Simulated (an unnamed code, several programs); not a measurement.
CuI in the rocksalt structure, relaxed with r2SCAN in the unnamed code (plane waves, PAW): the symmetry is Fm-3m (No. 225, cubic); conventional cell a = 5.712 Å, 23.30 Å³ an atom. Cu is surrounded by 6 I at 2.86 Å; I is surrounded by 6 Cu at 2.86 Å. The cell was then scaled with its shape and fractional coordinates held. Computed, not measured; no magnetism was allowed, and whether the structure is a known phase isn't checked.

```tsv
V (Å³/atom)	E (meV/atom)
21.900	14.27
23.298	0.00
23.997	3.34
24.696	11.97
```

Question: Pass a cubic E = c₀ + c₁u + c₂u² + c₃u³, with u = V − 23.473 Å³, through these points.

Answer: c₀ = 0.27, c₁ = +2.681, c₂ = 6.388, c₃ = -0.6198 (meV and Å³).

Question: Where is the minimum, and what bulk modulus follows?

Answer: dE/du = 0 at u = -0.204, so V₀ = 23.27 Å³. B = V₀ d²E/dV² = 23.27 × (2c₂ + 6c₃u) = 23.27 × 13.533 = 315 meV/Å³, and 1 meV/Å³ is 0.16022 GPa: 50 GPa. A third-order Birch-Murnaghan fit to all five points gives 23.27 Å³ and 50 GPa.

Question: Predict the energy and the pressure at the withheld volume, 22.599 Å³.

Answer: With u = -0.874: E ≈ 3.22 meV and P = −dE/dV ≈ +1.59 GPa. The run gives 3.21 meV and, from its stress, +1.58 GPa.

Time and hardware: 5 of the runs behind this (r2SCAN single point; inputs of 2 atoms) needed 1.2 to 1.5 s of wall time each (median 1.3 s), on 2 threads of Intel Xeon Platinum 8488C (Sapphire Rapids). The hosts were shared, so the times are rough. The unnamed code was a development build.
